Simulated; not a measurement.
# Every step of a relaxation of AgAs (FeSe-type layer)

DFT, r2SCAN, PAW with the program's default frozen-core files, scalar-relativistic; a Γ-centred 10×10×1 k mesh, Fermi–Dirac smearing of 0.02 eV, no spin polarisation. The run relaxes the plane's vectors and the atoms.

Command: `dft run input.yaml --threads 2 --pin off --max-ram 5120MiB --backend cpu --events-out ev --progress --plain --runs-dir out` It took 7.4 min on 2 threads of Arm Neoverse V1 (shared host), peak memory 2 GiB.

```yaml
crystal:
  lattice:
    - [4.1712, 0.0, 0.0]
    - [0.0, 4.1712, 0.0]
    - [0.0, 0.0, 22.0]
  atoms:
    - { symbol: Ag, position: [0.0, 0.0, 0.5] }
    - { symbol: Ag, position: [0.5, 0.5, 0.5] }
    - { symbol: As, position: [0.0, 0.5, 0.572] }
    - { symbol: As, position: [0.5, 0.0, 0.428] }
  periodic: [true, true, false]
kpoints:
  mp_grid: { grid: [10, 10, 1] }
scf:
  occupations: { method: fermi_dirac, width: 0.02 }
hamiltonian:
  xc: r2scan
  pseudopotentials: { kind: paw }
output:
  forces: true
  stress: true
  write_density: true
  write_potential: true
  elf: true
  volumetric_format: npy
relax:
  f_tol: 0.01
  max_steps: 60
  cell: {}
```

The program lengthens the vector along the normal, which doesn't repeat.

Each step lists its free energy a cell above the last geometry, the cell vectors (Å), and Cartesian positions (Å) with forces (eV/Å).

The first step:

```
step 1  dF = 221.81 meV
  cell 4.1712 0.0000 0.0000  0.0000 4.1712 0.0000  0.0000 0.0000 30.1360
  Ag 0.0000 0.0000 11.0000   0.0000 0.0000 0.0000
  Ag 2.0856 2.0856 11.0000   0.0000 0.0000 0.0000
  As 0.0000 2.0856 12.5840   0.0000 0.0000 -0.5758
  As 2.0856 0.0000 9.4160   0.0000 0.0000 0.5758
```

The PAW files were made under PBE.

Task: Where does the relaxation end, and by which steps?

Result: After 11 geometries, with a shortest distance of 2.558 Å. The further steps:
```
step 2  dF = 119.55 meV
  cell 4.2120 0.0000 0.0000  0.0000 4.2120 0.0000  0.0000 0.0000 30.1360
  Ag 0.0000 0.0000 11.0000   0.0000 0.0000 0.0000
  Ag 2.1060 2.1060 11.0000   0.0000 0.0000 0.0000
  As 0.0000 2.1060 12.4642   0.0000 0.0000 -0.1744
  As 2.1060 0.0000 9.5358   0.0000 0.0000 0.1744
step 3  dF = 65.04 meV
  cell 4.3518 0.0000 0.0000  0.0000 4.3518 0.0000  0.0000 0.0000 30.1360
  Ag 0.0000 0.0000 11.0000   0.0000 0.0000 0.0000
  Ag 2.1759 2.1759 11.0000   0.0000 0.0000 0.0000
  As 0.0000 2.1759 12.2682   0.0000 0.0000 0.4533
  As 2.1759 0.0000 9.7318   0.0000 0.0000 -0.4533
step 4  dF = 19.70 meV
  cell 4.4250 0.0000 0.0000  0.0000 4.4250 0.0000  0.0000 0.0000 30.1360
  Ag 0.0000 0.0000 11.0000   0.0000 0.0000 0.0000
  Ag 2.2125 2.2125 11.0000   0.0000 0.0000 0.0000
  As 0.0000 2.2125 12.2386   0.0000 0.0000 0.2857
  As 2.2125 0.0000 9.7614   0.0000 0.0000 -0.2857
step 5  dF = 3.57 meV
  cell 4.4646 0.0000 0.0000  0.0000 4.4646 0.0000  0.0000 0.0000 30.1360
  Ag 0.0000 0.0000 11.0000   0.0000 0.0000 0.0000
  Ag 2.2323 2.2323 11.0000   0.0000 0.0000 0.0000
  As 0.0000 2.2323 12.2589   0.0000 0.0000 -0.0537
  As 2.2323 0.0000 9.7411   0.0000 0.0000 0.0537
step 6  dF = 2.63 meV
  cell 4.4733 0.0000 0.0000  0.0000 4.4733 0.0000  0.0000 0.0000 30.1360
  Ag 0.0000 0.0000 11.0000   0.0000 0.0000 0.0000
  Ag 2.2366 2.2366 11.0000   0.0000 0.0000 0.0000
  As 0.0000 2.2366 12.2454   0.0000 0.0000 -0.0226
  As 2.2366 0.0000 9.7546   0.0000 0.0000 0.0226
step 7  dF = 0.91 meV
  cell 4.5196 0.0000 0.0000  0.0000 4.5196 0.0000  0.0000 0.0000 30.1360
  Ag 0.0000 0.0000 11.0000   0.0000 0.0000 0.0000
  Ag 2.2598 2.2598 11.0000   0.0000 0.0000 0.0000
  As 0.0000 2.2598 12.1934   0.0000 0.0000 0.0147
  As 2.2598 0.0000 9.8066   0.0000 0.0000 -0.0147
step 8  dF = 16.86 meV  (not accepted)
  cell 4.6068 0.0000 0.0000  0.0000 4.6068 0.0000  0.0000 0.0000 30.1360
  Ag 0.0000 0.0000 11.0000   0.0000 0.0000 0.0000
  Ag 2.3034 2.3034 11.0000   0.0000 0.0000 0.0000
  As 0.0000 2.3034 12.1059   0.0000 0.0000 0.1517
  As 2.3034 0.0000 9.8941   0.0000 0.0000 -0.1517
step 9  dF = 0.30 meV
  cell 4.5325 0.0000 0.0000  0.0000 4.5325 0.0000  0.0000 0.0000 30.1360
  Ag 0.0000 0.0000 11.0000   0.0000 0.0000 0.0000
  Ag 2.2663 2.2663 11.0000   0.0000 0.0000 0.0000
  As 0.0000 2.2663 12.1843   0.0000 0.0000 -0.0092
  As 2.2663 0.0000 9.8157   0.0000 0.0000 0.0092
step 10  dF = 23.09 meV  (not accepted)
  cell 4.6343 0.0000 0.0000  0.0000 4.6343 0.0000  0.0000 0.0000 30.1360
  Ag 0.0000 0.0000 11.0000   0.0000 0.0000 0.0000
  Ag 2.3172 2.3172 11.0000   0.0000 0.0000 0.0000
  As 0.0000 2.3172 12.0987   0.0000 0.0000 0.0395
  As 2.3172 0.0000 9.9013   0.0000 0.0000 -0.0395
step 11  dF = 0.00 meV
  cell 4.5492 0.0000 0.0000  0.0000 4.5492 0.0000  0.0000 0.0000 30.1360
  Ag 0.0000 0.0000 11.0000   0.0000 0.0000 0.0000
  Ag 2.2746 2.2746 11.0000   0.0000 0.0000 0.0000
  As 0.0000 2.2746 12.1698   0.0000 0.0000 0.0028
  As 2.2746 0.0000 9.8302   0.0000 0.0000 -0.0028
step 12  dF = -6.83 meV  (same geometry on a basis chosen anew; earlier energies don't compare to the last digit)
  cell 4.5492 0.0000 0.0000  0.0000 4.5492 0.0000  0.0000 0.0000 30.1360
  Ag 0.0000 0.0000 11.0000   0.0000 0.0000 0.0000
  Ag 2.2746 2.2746 11.0000   0.0000 0.0000 0.0000
  As 0.0000 2.2746 12.1698   0.0000 0.0000 0.0027
  As 2.2746 0.0000 9.8302   0.0000 0.0000 -0.0027
```
